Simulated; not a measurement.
All numbers below come from DFT PBE, scalar-relativistic, plane waves, PAW. Settings: cutoff 420 eV, Γ-centred meshes spaced at most about 0.3 Å⁻¹, and about 0.25 Å⁻¹ or finer for metals (2π included), Gaussian smearing. No spin polarisation.

All energies are static (0 K, no zero-point motion).

Problem. Order these relaxed structures of GaSe2 by energy, lowest first, with the energy over the lowest of them.
A. Space group F-43m (No. 216), cubic, a = 6.677 Å. Ga has 4 Se at 2.89 Å and 6 Se at 3.34 Å; around Se on its first site lie 4 Se at 2.89 Å and 6 Ga at 3.34 Å; Se on its second site is surrounded by 4 Ga at 2.89 Å and 4 Se at 2.89 Å.
B. Space group Fd-3m (No. 227), cubic, a = 8.309 Å. Ga has 12 Se at 3.44 Å and 4 Ga at 3.60 Å (long against the sum of covalent radii); Se is surrounded by 6 Se at 2.94 Å and 6 Ga at 3.44 Å.
C. Space group Fm-3m (No. 225), cubic, a = 6.500 Å. Ga has 8 Se at 2.81 Å; Se has 4 Ga at 2.81 Å and 6 Se at 3.25 Å.

Solution. C (0 meV/atom), A (105 meV/atom), B (117 meV/atom). Forms: C fluorite type, Fm-3m; A F-43m; B Fd-3m. Counting Se atoms around Ga (those within 1.25 times the shortest such distance or 1.15 times the sum of covalent radii, 1.27 where that leaves under three; a plus sign parts nearer from farther groups; the shortest distance is added where it exceeds 1.18 times the sum of covalent radii): C has Ga 8; A has Ga 4+6 from 2.9 Å; B has Ga 12 from 3.4 Å. All come from invented guesses. The lowest form computed isn't among them: it has space group P-3m1 (No. 164), 26.5 Å³/atom and lies 0.37 eV/atom below the best shown. Even the lowest of the cells shown lies +0.17 eV/atom against the elements.

The k mesh leaves some 4 meV/atom of noise in the energy of each metallic cell. In Fm-3m, F-43m an odd number of electrons in the primitive cell allows no gap without spin; a larger cell or a magnetic state could open one. Cells relaxed within their symmetry can be saddle points. Some structure types and database cells were kept out of the candidates from the start, so a known form may be missing.
